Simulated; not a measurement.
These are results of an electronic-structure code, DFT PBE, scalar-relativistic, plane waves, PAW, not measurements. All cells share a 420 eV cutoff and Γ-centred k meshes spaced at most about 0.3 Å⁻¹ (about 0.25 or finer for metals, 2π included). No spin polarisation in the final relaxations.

These are static total energies at zero pressure. All come from trial cells, and lower structures may exist.

**Question.** Which of these relaxed structures of MoW3 is the lowest in energy?
A.

```cif
data_structure
_symmetry_space_group_name_H-M 'Cmmm'
_symmetry_Int_Tables_number 65
_cell_length_a 5.3534
_cell_length_b 9.1647
_cell_length_c 2.6762
_cell_angle_alpha 90.000
_cell_angle_beta 90.000
_cell_angle_gamma 90.000
_cell_volume 131.30
loop_
_atom_site_label
_atom_site_type_symbol
_atom_site_symmetry_multiplicity
_atom_site_Wyckoff_symbol
_atom_site_fract_x
_atom_site_fract_y
_atom_site_fract_z
_atom_site_occupancy
Mo1 Mo 2 d 0.00000 0.00000 0.50000 1
W1 W 4 e 0.25000 0.25000 0.00000 1
W2 W 2 c 0.50000 0.00000 0.50000 1
```

B.

```cif
data_structure
_symmetry_space_group_name_H-M 'P4/mmm'
_symmetry_Int_Tables_number 123
_cell_length_a 4.4954
_cell_length_b 4.4954
_cell_length_c 3.1766
_cell_angle_alpha 90.000
_cell_angle_beta 90.000
_cell_angle_gamma 90.000
_cell_volume 64.20
loop_
_atom_site_label
_atom_site_type_symbol
_atom_site_symmetry_multiplicity
_atom_site_Wyckoff_symbol
_atom_site_fract_x
_atom_site_fract_y
_atom_site_fract_z
_atom_site_occupancy
Mo1 Mo 1 a 0.00000 0.00000 0.00000 1
W1 W 2 e 0.50000 0.00000 0.50000 1
W2 W 1 c 0.50000 0.50000 0.00000 1
```

**Answer.** B. It has Mo and W ordered on bcc sites, space group P4/mmm (No. 123); the next, A, with Mo and W ordered on fcc sites, space group Cmmm (No. 65), lies 0.37 eV/atom higher. Counting all near atoms (those within 1.25 times the shortest distance at each site; a plus sign parts nearer from farther groups), the lowest has Mo 8+6, W 8+6 and the next has Mo 4+8, W 4+8.

These runs have no spin–orbit coupling, which can matter for W. Cells relaxed within their symmetry can be saddle points. Some structure types and database cells were kept out of the candidates from the start, so a known form may be missing.

Of two of the runs behind this (PBE cell relaxation; inputs of 4 atoms), the shorter took 3 min of wall time and the longer 8 min, on one thread of Intel Xeon at 2.5 GHz (Skylake/Cascade Lake). Launch command: `dft run input.yaml --threads 1 --pin off --max-ram 2560MiB --backend cpu --events-out ev --progress --plain --runs-dir out`. The hosts were shared, and the program was a development build.
